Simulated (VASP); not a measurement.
# PbTe: relaxed cell and band gap, by functional

PbTe, Fm-3m (no. 225), 2 atoms in the cell.

| Functional | Volume (Å³/atom) | Change from the starting volume (fraction) | Gap, path and mesh (eV) | Time (s) |
|---|---|---|---|---|
| PBE0 | 34.40 | 0.020 | 1.71 | 1166 |
| B1WC (libxc) | 33.17 | -0.017 | 1.19 | 1161 |
| MS2h | 33.47 | -0.008 | 1.05 | 1334 |

Limits: Spin-orbit coupling is left out, and with elements this heavy it changes the gap; unscreened exchange converges slowly with the k mesh, and this mesh is modest.

## Input of the first row

INCAR.step1:
```
PREC     = Accurate       # precision mode
ENCUT    = 550            # plane-wave cutoff, eV
EDIFF    = 1E-5           # SCF threshold, eV
ISMEAR   = 0              # smearing method
SIGMA    = 0.02           # smearing width, eV
LREAL    = False          # projectors in reciprocal space
LASPH    = True           # aspherical terms in the spheres
GGA_COMPAT= False        
ALGO     = Normal         # electronic algorithm
NELM     = 150            # most SCF steps
ISIF     = 2              # what is computed and relaxed
LWAVE    = True           # write WAVECAR
LCHARG   = False          # write CHGCAR
GGA      = PE             # functional
KPAR     = 4             
```

INCAR.step2, as INCAR.step1 but for:
```
- EDIFF = 1E-5
- ISIF = 2
- LWAVE = True
+ EDIFF = 1E-7
+ ISIF = 3
+ LWAVE = False
+ LHFCALC = True
+ AEXX = 0.25
+ PRECFOCK = Normal
+ IBRION = 2
+ EDIFFG = -0.005
+ NSW = 60
+ ISTART = 1
```

INCAR.step3, as INCAR.step2 but for:
```
- NSW = 60
- ISTART = 1
+ NSW = 40
```

INCAR.step4, as INCAR.step3 but for:
```
- ISIF = 3
- IBRION = 2
- EDIFFG = -0.005
- NSW = 40
+ ISIF = 2
+ NBANDS = 17
+ HFRCUT = -1
```

KPOINTS:
```
k-points
0
Gamma
  4 4 4
```

KPOINTS_OPT:
```
path GXWKGLUWLK,UX
3
line-mode
reciprocal
 0.0000000000  0.0000000000  0.0000000000  G
 0.5000000000  0.0000000000  0.5000000000  X

 0.5000000000  0.0000000000  0.5000000000  X
 0.5000000000  0.2500000000  0.7500000000  W

 0.5000000000  0.2500000000  0.7500000000  W
 0.3750000000  0.3750000000  0.7500000000  K

 0.3750000000  0.3750000000  0.7500000000  K
 0.0000000000  0.0000000000  0.0000000000  G

 0.0000000000  0.0000000000  0.0000000000  G
 0.5000000000  0.5000000000  0.5000000000  L

 0.5000000000  0.5000000000  0.5000000000  L
 0.6250000000  0.2500000000  0.6250000000  U

 0.6250000000  0.2500000000  0.6250000000  U
 0.5000000000  0.2500000000  0.7500000000  W

 0.5000000000  0.2500000000  0.7500000000  W
 0.5000000000  0.5000000000  0.5000000000  L

 0.5000000000  0.5000000000  0.5000000000  L
 0.3750000000  0.3750000000  0.7500000000  K

 0.6250000000  0.2500000000  0.6250000000  U
 0.5000000000  0.0000000000  0.5000000000  X
```

POSCAR.step1:
```
TePb
1.0
    0.0000000000      3.2310000000      3.2310000000
    3.2310000000      0.0000000000      3.2310000000
    3.2310000000      3.2310000000      0.0000000000
Pb Te
1 1
Direct
    0.0000000000      0.0000000000      0.0000000000
    0.5000000000      0.5000000000      0.5000000000
```

Commands (each step's output is kept before the next begins):
```
cat potpaw_PBE.64/Pb_d/POTCAR potpaw_PBE.64/Te/POTCAR > POTCAR
cp INCAR.step1 INCAR
cp POSCAR.step1 POSCAR
mpirun -np 4 vasp_std > vasp.out
cp INCAR.step2 INCAR
mpirun -np 4 vasp_std > vasp.out
cp CONTCAR POSCAR
rm WAVECAR CHG
cp INCAR.step3 INCAR
mpirun -np 4 vasp_std > vasp.out
cp CONTCAR POSCAR
rm WAVECAR CHG
cp INCAR.step4 INCAR
mpirun -np 4 vasp_std > vasp.out
```

Changes of the last row against the first:
```
(steps 2 and 3 and 4)
- GGA = PE
- AEXX = 0.25
+ METAGGA = MS2
+ AEXX = 0.09
+ LMIXTAU = True
```

VASP 6.6.1 took 1166 s on 4 cores (Intel Xeon 6975P-C (Granite Rapids)), a shared host.
